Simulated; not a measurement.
Theory: DFT PBE, scalar-relativistic, plane waves, PAW. Settings: cutoff 420 eV, Γ-centred meshes spaced at most about 0.3 Å⁻¹, and about 0.25 Å⁻¹ or finer for metals (2π included), Gaussian smearing. No spin polarisation.

Each guess is relaxed in cell and atoms at zero pressure, on a coarse mesh first where it starts far from rest and then on a converged one. The steps can't lower the symmetry of the start, but it can rise. Energies are static (0 K, no zero-point motion).

Two unrelaxed guesses for CsAs3:

A.

```
Cs As
1.0
     0.00000    3.89133    3.89133
     3.89133    0.00000    3.89133
     3.89133    3.89133    0.00000
Cs As
1 3
Direct
  0.00000 0.00000 0.00000
  0.25000 0.25000 0.25000
  0.75000 0.75000 0.75000
  0.50000 0.50000 0.50000
```

B.

```
Cs As
1.0
     4.64568    0.00000    0.00000
     0.00000    4.64568    0.00000
     0.00000    0.00000    5.68882
Cs As
1 3
Direct
  0.50000 0.50000 0.50000
  0.00000 0.00000 0.69781
  0.00000 0.00000 0.30219
  0.00000 0.00000 0.00000
```

**Question.** Do they relax into the same structure? If not, which is lower?

**Answer.** No. B ends lower, by 0.45 eV/atom. A: Fm-3m at 29.5 Å³/atom → Fm-3m (BiF3 (D0_3) type) at 26.4 Å³/atom; B: P4/mmm at 30.7 Å³/atom → P4/mmm at 49.9 Å³/atom. Counting As atoms around Cs (those within 1.25 times the shortest such distance or 1.15 times the sum of covalent radii, 1.27 where that leaves under three; a plus sign parts nearer from farther groups), the end of A has Cs 8+6 and the end of B has Cs 8. The end of B holds As–As units of three or more atoms (shortest 2.21 Å); in the end of A the shortest As–As distance is 3.25 Å. End of A. Conventional cell: a = 7.501 Å. Cs has 8 As at 3.25 Å and 6 As at 3.75 Å; As on a site of symmetry -43m is surrounded by 4 Cs at 3.25 Å, 4 As at 3.25 Å and 6 As at 3.75 Å; around As on a site of symmetry m-3m lie 8 As at 3.25 Å and 6 Cs at 3.75 Å. End of B. Conventional cell: a = 5.235 Å, c = 7.285 Å. Cs is surrounded by 8 As at 3.97 Å; As on a site of symmetry 4mm has 1 As at 2.21 Å, 1 As at 2.86 Å and 4 Cs at 3.97 Å; around As on a site of symmetry 4/mmm lie 2 As at 2.21 Å.

Ends held by symmetry can be saddle points. Neither end is the lowest form computed: that has the Ni3Sn (D0_19) type, space group P6_3/mmc (No. 194) and lies 182 meV/atom below the better end. Even the lowest of the cells shown lies +0.15 eV/atom against the elements. Some candidate types were left out of the draw beforehand, so a known form may be missing.
